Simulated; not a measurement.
**Kick test of a cell of ZrO2**

The cell was reached from a generator's guess, though it ends in a space group that the Crystallography Open Database lists for this formula.

All numbers below come from an electronic-structure code, DFT PBE, scalar-relativistic, plane waves, PAW. Plane waves to 420 eV, a k mesh through Γ of 8×8×8 on the computed 3-atom cell and Gaussian smearing (0.02 eV); no spin polarisation.

The cell below (3 atoms, space group Fm-3m (No. 225)) is relaxed within its symmetry.

```
CELL_PARAMETERS angstrom
0.00000 2.55795 2.55795
2.55795 0.00000 2.55795
2.55795 2.55795 0.00000
ATOMIC_POSITIONS crystal
Zr 0.00000 0.00000 0.00000
O 0.25000 0.25000 0.25000
O 0.75000 0.75000 0.75000
```

For the test a repeat of it with 6 atoms (edges 3.62, 3.62, 6.27 Å) was strained at random (σ = 1.5 % a component), the atoms were moved at random (σ = 0.15 Å), and all was relaxed again on a coarse 6×6×6 mesh (in the run’s order of axes) with 0.10 eV smearing, with no symmetry imposed.

Question: Does it come back?

Answer: It returns, within 1 meV/atom of the unmoved cell on that mesh and with the same symmetry when read at 0.1 Å. So it is stable against the distortions that fit this cell and that this random move excites. Modes that don't fit the cell aren't tested.

Wall times, where recorded: PBE single point (6 atoms), 5.9 s; PBE cell relaxation (2 runs, 3 to 6 atoms), 4.3 s to 4 min each. They ran on one thread of Arm Neoverse N1. Launch command: `dft run input.yaml --threads 1 --pin off --max-ram 2048MiB --backend cpu --events-out ev --progress --plain --runs-dir out`. Each time covers all that its run computed. The hosts were shared, and the program was a development build.
